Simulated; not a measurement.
# LiLaO2: the band gap up the ladder of functionals

The task here is to estimate one member of a computed series from the others.

Code: an electronic-structure code. PAW datasets, plane waves. Values at 0 K without nuclear motion; spin polarisation is off, and the phase may be a hypothetical one.

## Starting point

The cell was relaxed beforehand with r2SCAN.

Space group P4/mmm (No. 123), tetragonal; a = 3.557 Å, c = 4.592 Å in the conventional setting, 14.53 Å³ an atom. Near Li stand 6 O at 2.30–2.52 Å; near O stand 2 Li at 2.30 Å and 4 La at 2.52 Å; near La stand 6 O at 2.30–2.52 Å; near O stand 2 La at 2.30 Å and 4 Li at 2.52 Å.

Coordinates:

```xyz
4
Lattice="3.5573 0.0000 0.0000 0.0000 3.5573 0.0000 0.0000 0.0000 4.5925" Properties=species:S:1:pos:R:3 pbc="T T T"
Li    0.0000    0.0000    0.0000
O     0.0000    0.0000    2.2962
La    1.7786    1.7786    2.2962
O     1.7786    1.7786    0.0000
```

Set-up of the first run:

The input, input.yaml:

```yaml
crystal:
  lattice:
    - [3.557275128, 0.0, 0.0]
    - [0.0, 3.557275128, 0.0]
    - [0.0, 0.0, 4.5924944132]
  atoms:
    - { symbol: Li, position: [0.0, 0.0, 0.0] }
    - { symbol: O, position: [0.0, 0.0, 0.5] }
    - { symbol: La, position: [0.5, 0.5, 0.5] }
    - { symbol: O, position: [0.5, 0.5, 0.0] }
kpoints:
  mp_grid: { grid: [8, 8, 6] }
  band_path:
    path:
      - [[0.0, 0.0, 0.0], [3.356380913898e-53, 0.5, 0.0], [0.5, 0.5, 0.0], [0.0, 0.0, 0.0], [0.0, 0.0, 0.5], [3.356380913898e-53, 0.5, 0.5], [0.5, 0.5, 0.5], [0.0, 0.0, 0.5]]
      - [[3.356380913898e-53, 0.5, 0.0], [3.356380913898e-53, 0.5, 0.5]]
      - [[0.5, 0.5, 0.0], [0.5, 0.5, 0.5]]
    npoints: 10
hamiltonian:
  xc: pbe
scf:
  occupations: { method: fermi_dirac, width: 0.02 }
  n_extra_bands: 5
output:
  forces: true
  stress: true
  eigenvalues: true
  write_density: true
  write_potential: true
  elf: true
  volumetric_format: npy
```

The run is started by

```sh
> dft run input.yaml --threads 2 --pin off --max-ram 2211MiB --backend cpu --events-out ev --progress --plain --runs-dir out
```

Among the steps run: PBE band path; r2SCAN at the same geometry; HSE06 at the same geometry; PBE+SOC at the same geometry; PBE0; LDA at the same geometry; Single point with DDH-PBE0; HSE06+SOC at the same geometry; Hartree-Fock; LC-ωPBE.

One table of the session follows, with a row left open; its other results are not shown here.

```
       level  gap (eV)
         PBE      1.41
      r2SCAN      1.76
       HSE06      2.65
     PBE+SOC      1.38
        PBE0      3.39
         LDA      1.25
    DDH-PBE0      3.29
   HSE06+SOC      2.61
Hartree-Fock     10.45
     LC-ωPBE         ?
```

Q: Estimate the row for LC-ωPBE from the others.

**Answer.** gap (eV): 8.03. In the column «gap (eV)» it lies between PBE0 (3.39) and Hartree-Fock (10.45).

Meshes: PBE 8×8×6, r2SCAN 8×8×6, HSE06 6×6×4, PBE+SOC 8×8×6, PBE0 6×6×4, LDA 8×8×6, DDH-PBE0 6×6×4, HSE06+SOC 4×4×4, Hartree-Fock 6×6×4, LC-ωPBE 6×6×4.

What this shows: The gap runs from 1.25 eV (LDA) to 10.45 eV (Hartree-Fock). PBE reaches 53 % of the HSE06 value, and r2SCAN 66 %. PBE0 lies 0.75 eV above HSE06, which differs from it by screening the long-range exchange.

Caveats from the session: Warnings in the runs' records: stress scf threshold loose, stress exchange threshold loose.

Cost: 10 timed runs behind this (inputs of 4 atoms) took 2.1 s to 3.2 min of wall time each (median 65 s), on 2 threads (processor not recorded). For example: LDA single point, 2.1 s; PBE band structure, 3.4 s; r2SCAN single point, 5.6 s; LC-wPBE single point, 58 s; PBE0 single point, 72 s; HSE06 single point, 77 s. The times give a sense of scale, and aren't a controlled comparison. The program was a development build.
